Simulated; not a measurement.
Level of theory: DFT PBE, scalar-relativistic, plane waves, PAW. All cells share a 420 eV cutoff and Γ-centred k meshes spaced at most about 0.3 Å⁻¹ (about 0.25 or finer for metals, 2π included). No spin polarisation.

All energies are static (0 K, no zero-point motion).

Compare these two cells of Ca₃Y₂, each relaxed at this level.

A.

```
CELL_PARAMETERS angstrom
9.95043 0.00000 0.00000
0.00000 9.95043 0.00000
0.00000 0.00000 3.87275
ATOMIC_POSITIONS crystal
Ca 0.17609 0.32391 0.50000
Ca 0.32391 0.82391 0.50000
Ca 0.82391 0.67609 0.50000
Ca 0.67609 0.17609 0.50000
Ca 0.00000 0.00000 0.00000
Ca 0.50000 0.50000 0.00000
Y 0.11744 0.61744 0.00000
Y 0.38256 0.11744 0.00000
Y 0.61744 0.88256 0.00000
Y 0.88256 0.38256 0.00000
```

B.

```
CELL_PARAMETERS angstrom
3.74073 0.00000 0.00000
0.00000 3.74073 0.00000
0.00000 0.00000 26.96162
ATOMIC_POSITIONS crystal
Ca 0.50000 0.00000 0.05494
Ca 0.50000 0.00000 0.25026
Ca 0.50000 0.00000 0.64059
Ca 0.00000 0.50000 0.74974
Ca 0.00000 0.50000 0.94506
Ca 0.00000 0.50000 0.35941
Y 0.50000 0.00000 0.45809
Y 0.50000 0.00000 0.84748
Y 0.00000 0.50000 0.54191
Y 0.00000 0.50000 0.15252
```

**Question.** Which would you expect to be lower, and how large is the difference?

**Answer.** B is lower, by 126 meV/atom. A has space group P4/mbm (No. 127), 38.3 Å³/atom and no gap on its mesh; B has Ca and Y ordered on fcc sites, space group P4/nmm (No. 129), 37.7 Å³/atom and no gap. Counting all near atoms (those within 1.25 times the shortest distance at each site; a slash parts the counts of unlike sites), A has Ca 12/14, Y 11 and B has Ca 12, Y 12. Even the lower one lies +0.09 eV/atom against the reference forms of the elements (uncorrected), so neither is stable at this level. In A, Ca on a site of symmetry m2m has 6 Y at 3.49–3.55 Å, 2 Ca at 3.87 Å and 4 Ca at 4.15 Å; Ca on a site of symmetry 4/m has 2 Ca at 3.87 Å, 4 Y at 3.98 Å and 8 Ca at 4.15 Å; Y has 1 Y at 3.31 Å, 6 Ca at 3.49–3.55 Å, 2 Y at 3.87 Å and 2 Ca at 3.98 Å. In B, around Ca on its first site lie 4 Y at 3.73 Å, 4 Ca at 3.74 Å and 4 Ca at 3.97 Å; Ca on its second site is surrounded by 4 Y at 3.73 Å and 8 Ca at 3.74–3.96 Å; around Y on its first site lie 4 Y at 3.48 Å, 4 Y at 3.74 Å and 4 Ca at 3.75 Å; 2 more sites not described. Both come from invented guesses.

Cells relaxed within their symmetry can be saddle points.
